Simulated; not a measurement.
# CoP (zincblende): other levels of theory at one geometry

One table from this session's results is given with a row withheld; the runs are named, their logs left out.

Program: an electronic-structure code. Level of theory: DFT at several levels, plane waves, PAW. These are calculated values, not measurements.

2 further runs of the same task are left out: 1 for a known fault of the program, 1 that didn't finish.

### Starting point

Symmetry: F-43m, No. 216, cubic system. Conventional cell: a = 4.969 Å, b = 4.969 Å, c = 4.969 Å, α = 90.00°, β = 90.00°, γ = 90.00°. Co (site symmetry -43m) has 4 P at 2.15 Å as nearest neighbours. Around P (site symmetry -43m) lie 4 Co at 2.15 Å.

As a file:

```cif
data_structure
_symmetry_space_group_name_H-M 'P 1'
_symmetry_Int_Tables_number 1
_cell_length_a 3.5139
_cell_length_b 3.5139
_cell_length_c 3.5139
_cell_angle_alpha 60.000
_cell_angle_beta 60.000
_cell_angle_gamma 60.000
_cell_volume 30.68
loop_
_atom_site_label
_atom_site_type_symbol
_atom_site_fract_x
_atom_site_fract_y
_atom_site_fract_z
_atom_site_occupancy
Co1 Co 0.00000 0.00000 0.00000 1
P1 P 0.25000 0.25000 0.25000 1
```

An earlier run at PBE left this cell at 15.339 Å³/atom and 0.00 GPa (12×12×12 mesh), a metal on this mesh, no moment left.

Levels to run: PBE+SOC, moments along [001]; r²SCAN; PBEsol; LDA. Hardware: 2 threads of Arm Neoverse V2, shared host.

The first run:

input.yaml

```yaml
crystal:
  lattice:
    - [0.0, 2.4846671861, 2.4846671861]
    - [2.4846671861, 0.0, 2.4846671861]
    - [2.4846671861, 2.4846671861, 0.0]
  atoms:
    - { symbol: Co, position: [0.0, 0.0, 0.0], spin: 1.5, spin_axis: [0.0, 0.0, 1.0] }
    - { symbol: P, position: [0.25, 0.25, 0.25] }
basis:
  ecutwfc: 420
  ecutrho_ratio: 4
kpoints:
  mp_grid: { grid: [12, 12, 12] }
hamiltonian:
  xc: pbe
scf:
  occupations: { method: gaussian, width: 0.05 }
output:
  forces: true
  stress: true
  eigenvalues: true
  populations: true
  dos: { projected: true, de: 0.02 }
  write_density: true
  write_potential: true
  elf: true
  volumetric_format: npy
magnetization:
  noncollinear: true
  spin_orbit: true
```

On the command line:

```bash
dft run input.yaml --threads 2 --pin off --max-ram 2662MiB --backend cpu --events-out ev --progress --plain --runs-dir out
```

Steps of the session up to this table: PBE+SOC, moments along [001]; r²SCAN; PBEsol; LDA.

One of the session's tables, all rows but one given; the rest of the session is left out.

| level | pressure (GPa) |
| --- | --- |
| PBE | 0.0 |
| LDA | ? |
| PBEsol | -5.2 |
| PBE+SOC, moments along [001] | 0.0 |
| r²SCAN | -2.8 |

Q: Estimate the row for LDA from the others.

**Answer.** pressure (GPa): -8.8. In the column «pressure (GPa)» it is the lowest.

Total energies of different levels have different zeros and can't be compared.

Limits of these values: Warnings in the runs' records: seeded moment not kept, stress scf threshold loose, stability check not made.

Cost: 5 timed runs behind this (inputs of 2 atoms) needed 3.7 to 72 s of wall time each (median 22 s), on 2 threads of Arm Neoverse V2. For example: LDA single point, 3.7 s; PBEsol single point, 3.8 s; r2SCAN single point, 24 s; PBE single point with spin-orbit coupling, 72 s. Each time covers all that its run computed. The machines were shared, and the program was a development build.
